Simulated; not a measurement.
Computed with DFT PBE, scalar-relativistic, plane waves, PAW. Settings: cutoff 420 eV, Γ-centred meshes spaced at most about 0.3 Å⁻¹, and about 0.25 Å⁻¹ or finer for metals (2π included), Gaussian smearing. No spin polarisation.

All energies are static (0 K, no zero-point motion).

Two forms of IrRu2 were relaxed alike.

A.

```xyz
6
Lattice="2.7324 0.0000 0.0000 -1.3662 2.3663 0.0000 0.0000 0.0000 12.9966" Properties=species:S:1:pos:R:3 pbc="T T T"
Ru    0.0000    1.5776    1.0514
Ru    0.0000    1.5776    5.4469
Ru    1.3662    0.7888    7.5498
Ru    1.3662    0.7888   11.9452
Ir    0.0000    1.5776    9.7475
Ir    1.3662    0.7888    3.2492
```

B.

```xyz
3
Lattice="2.7060 0.0000 0.0000 -1.3530 2.3434 0.0000 0.0000 0.0000 6.6414" Properties=species:S:1:pos:R:3 pbc="T T T"
Ru    1.3530    0.7811    4.3946
Ru    0.0000    1.5623    2.2468
Ir    0.0000    0.0000    0.0000
```

Question: Which is lower in energy, and by how much?

Answer: A is lower, by 59 meV/atom. A has Ru and Ir ordered on hcp sites, space group P6_3/mmc (No. 194), 14.0 Å³/atom and no gap on its mesh; B has Ru and Ir ordered on fcc sites, space group P-3m1 (No. 164), 14.0 Å³/atom and no gap. Counting all near atoms (those within 1.25 times the shortest distance at each site), A and B both have Ru 12, Ir 12. Both come from invented guesses. Shaken at random and relaxed again, B came back. Checks on A: no imaginary mode at Γ (other wave vectors untested). Checks on B: no imaginary mode on a 3×3×1 q mesh.

These runs have no spin–orbit coupling, which can matter for Ir.
